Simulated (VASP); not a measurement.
# CF₄: excited state by fixed occupations

CF₄, molecule in box, 5 atoms in the cell. LDA, excited states by fixed occupations; PAW potentials F, C (LDA set).

Electron moved: highest filled to lowest empty level; Vacuum (Å): 12.

## Input

INCAR.step1:
```
SYSTEM = CF4
ALGO = Normal ; EDIFF = 1E-6
ENCUT = 650 ; GGA = CA
ISMEAR = 0 ; ISPIN = 2
ISYM = 0 ; LASPH = .TRUE.
LCHARG = .FALSE. ; LMAXMIX = 4
LORBIT = 11 ; LREAL = .FALSE.
LWAVE = .TRUE. ; MAGMOM = 5*0
NBANDS = 24 ; NELM = 200
NUPDOWN = 0 ; PREC = Accurate
SIGMA = 0.01 ; VOSKOWN = 1
```

INCAR.step2:
```
SYSTEM = CF4
ALGO = Damped ; EDIFF = 1E-6
ENCUT = 650 ; FERDO = 15*1 1*0 1*1 7*0
FERWE = 16*1 8*0 ; GGA = CA
ISMEAR = -2 ; ISPIN = 2
ISTART = 1 ; ISYM = 0
LASPH = .TRUE. ; LCHARG = .FALSE.
LDIAG = .FALSE. ; LMAXMIX = 4
LORBIT = 11 ; LREAL = .FALSE.
LWAVE = .FALSE. ; MAGMOM = 5*0
NBANDS = 24 ; NELM = 300
PREC = Accurate ; SIGMA = 0.01
TIME = 0.4 ; VOSKOWN = 1
```

INCAR.step3, as INCAR.step2 but for:
```
- FERDO = 15*1 1*0 1*1 7*0
- FERWE = 16*1 8*0
+ FERDO = 15*1 9*0
+ FERWE = 17*1 7*0
```

KPOINTS:
```
k-points
0
Gamma
  1 1 1
```

POSCAR:
```
CF4
1.0
   14.0080000000      0.0000000000      0.0000000000
    0.0000000000     14.2890000000      0.0000000000
    0.0000000000      0.0000000000     14.5560000000
F C
4 1
Direct
    0.4283389000      0.4871789500      0.5671798700
    0.5716611000      0.4503254300      0.5280611800
    0.4559025100      0.4304010100      0.4328201300
    0.5030626200      0.5695989900      0.4664495700
    0.4897412800      0.4843795900      0.4986294000
```

Commands (each step's output is kept before the next begins):
```
cat potpaw_LDA.64/F/POTCAR potpaw_LDA.64/C/POTCAR > POTCAR
cp INCAR.step1 INCAR
mpirun -np 4 vasp_gam > vasp.out
cp WAVECAR WAVECAR.0
cp INCAR.step2 INCAR
mpirun -np 4 vasp_gam > vasp.out
cp WAVECAR.0 WAVECAR
cp INCAR.step3 INCAR
mpirun -np 4 vasp_gam > vasp.out
```

## Result

- Vertical excitation (eV): 11.10
- Triplet (eV): 11.04
- Singlet after spin purification (eV): 11.15

Limits: The excited determinant mixes singlet and triplet.

VASP 6.6.1 took 157 s on 4 cores (AMD EPYC 9R45 (Zen 5)), a shared host.
